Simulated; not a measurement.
**CuF (zincblende) under strain**

Zincblende CuF, relaxed with r2SCAN. Space group F-43m (No. 216), cubic; a = 4.780 Å in the conventional setting, 13.65 Å³ an atom. Cu is surrounded by 4 F at 2.07 Å; F is surrounded by 4 Cu at 2.07 Å.

The axes x, y and z are those of this cell:
```yaml
crystal:
  lattice:
    - [0.00000, 2.38992, 2.38992]
    - [2.38992, 0.00000, 2.38992]
    - [2.38992, 2.38992, 0.00000]
  atoms:
    - { symbol: Cu, position: [0.00000, 0.00000, 0.00000] }
    - { symbol: F, position: [0.25000, 0.25000, 0.25000] }
```

Unstrained: HSE06 gives a direct gap of 0.387 eV at Γ. Meshes: HSE06 6×6×6. Strains are changes of length per length. After each strain the atoms were relaxed again with r2SCAN within the symmetry that the strain leaves, so tilts or polar shifts that break it weren't tested; points keep the names that they have in the unstrained zone. Values at 0 K without nuclear motion; spin polarisation is off, and the phase may be a hypothetical one.

Changes of the least gap in eV (an overlap counts as a negative gap):

| strain | volume change (%) | space group | HSE06 |
| --- | --- | --- | --- |
| uniaxial +0.37 % along x | +0.4 | I-4m2 | +0.005 |

Uniaxial +0.37 % along x, other directions held. HSE06: the gap goes from 0.387 to 0.392 eV (+0.005 eV).

The meshes of the hybrids are coarse, so their gaps aren't converged to the digits shown.

Run times: of two timed runs behind this (HSE06 single point; inputs of 2 atoms), the shorter needed 1.9 min of wall time and the longer 2.8 min, on 2 to 4 threads (processor not recorded). Launch command of the longer: `dft run input.yaml --threads 2 --pin off --max-ram 2211MiB --backend cpu --events-out ev --progress --plain --runs-dir out`. The program was a development build.
